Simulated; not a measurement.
This Ga2B3Sb5 structure is the end of a relaxation. The cell was found from a structure generator's guess, not taken from experiment.

Method: DFT PBE, scalar-relativistic, plane waves, PAW. Cutoff 420 eV, Γ-centred mesh, Gaussian smearing, no spin polarisation.

```
CELL_PARAMETERS angstrom
-1.97979 1.97979 14.35248
1.97979 -1.97979 14.35248
1.97979 1.97979 -14.35248
ATOMIC_POSITIONS crystal
Ga 0.69163 0.69163 0.00000
Ga 0.30837 0.30837 0.00000
B 0.08828 0.08828 0.00000
B 0.50000 0.50000 0.00000
B 0.91172 0.91172 0.00000
Sb 0.13257 0.63257 0.50000
Sb 0.54412 0.04412 0.50000
Sb 0.95588 0.45588 0.50000
Sb 0.36743 0.86743 0.50000
Sb 0.75000 0.25000 0.50000
```

Energies over the elements count from the elements' standard structures at the same level, with no fitted energy shifts.

Problem. What space group does it have?

Solution. I-4m2 (No. 119), with Ga and B ordered on zinc blende sites. Conventional cell: a = 3.960 Å, c = 28.705 Å. Ga is surrounded by 4 Sb at 2.59–2.61 Å; B on a site of symmetry 2mm is surrounded by 4 Sb at 2.35 Å; around B on a site of symmetry -4m2 lie 4 Sb at 2.35 Å; around Sb on a site of symmetry 2mm lie 2 B at 2.35 Å and 2 Ga at 2.61 Å; 2 more sites not described.

Problem. How far does it lie from the elements in energy?

Solution. +0.28 eV/atom. It can't be a ground state, since the elements alone are lower.

Problem. Is it a metal?

Solution. There is no gap on the 14×14×14 mesh, but valence and conduction bands overlap by only 0.13 eV, so at this level it is a semimetal.

The last run used a 14×14×14 mesh for its 10-atom cell and Gaussian smearing of 0.10 eV. These runs have no spin–orbit coupling, which can matter for Sb. The zero gap may come from the functional, which often closes small gaps, or the cell may be a true semimetal. A structure relaxed within its symmetry needn't be a true minimum.

Wall time of the runs with 10 atoms in the input, where recorded: PBE single point, 10 s; PBE cell relaxation (2 runs), 84 s to 8.3 min each. They ran on 4 threads of Arm Neoverse V1. Launch command: `dft run input.yaml --threads 4 --pin off --max-ram 8192MiB --backend cpu --events-out ev --progress --plain --runs-dir out`. Each time covers all that its run computed. The hosts were shared, so the times are rough. The program was a development build.
